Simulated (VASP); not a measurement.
System: AuIO (dumbbells prototype, strained and with displaced atoms), 3 atoms in the cell.

The calculation used PBE with spin–orbit coupling, plane waves, standard recommended PAW potentials (VASP 6.6.1).

Cutoff 520 eV; orbitals from an earlier step on the same cell; potentials I Au O; PREC = Accurate; k-mesh 2×2×2 shifted by (0.5, 0.5, 0.5) steps; Fermi–Dirac smearing of 0.15 eV.

```xyz
3
Lattice="-3.2365 0.1424 3.3159 -0.0456 3.3933 3.4127 -3.4189 3.4790 -0.0401" Properties=species:S:1:pos:R:3:forces:R:3 pbc="T T T" pressure_GPa=14.94
I    -1.2373    4.2826    3.2432    0.3022   -0.2083   -0.3761
Au   -4.0493    7.2471    6.0548    6.1722   -6.6940   -5.8167
O    -4.9907    8.2525    6.9750   -6.4744    6.9023    6.1928
```

Forces are in eV/Å.

| Item | Value |
| --- | --- |
| Largest force | 11.310 eV/Å on O3 |
| Free energy TOTEN | -7.0036 eV |
| Energy (σ→0) | -6.8203 eV |
| Smearing term TS | 122.2 meV/atom |
| Valence electrons | 24 |
| Irreducible k-points | 8 |

VASP prints the stress at a fixed plane-wave basis, so it holds the Pulay stress of this cutoff.

The k-mesh is coarse, so these values belong to this mesh and can lie far from the converged ones. The elements were drawn onto a prototype; most such cells aren't known phases.

The VASP run behind this (3 atoms in its input) needed 65 s on one MPI rank (processor not recorded). The command was `vasp_ncl`. The host was shared with other jobs.
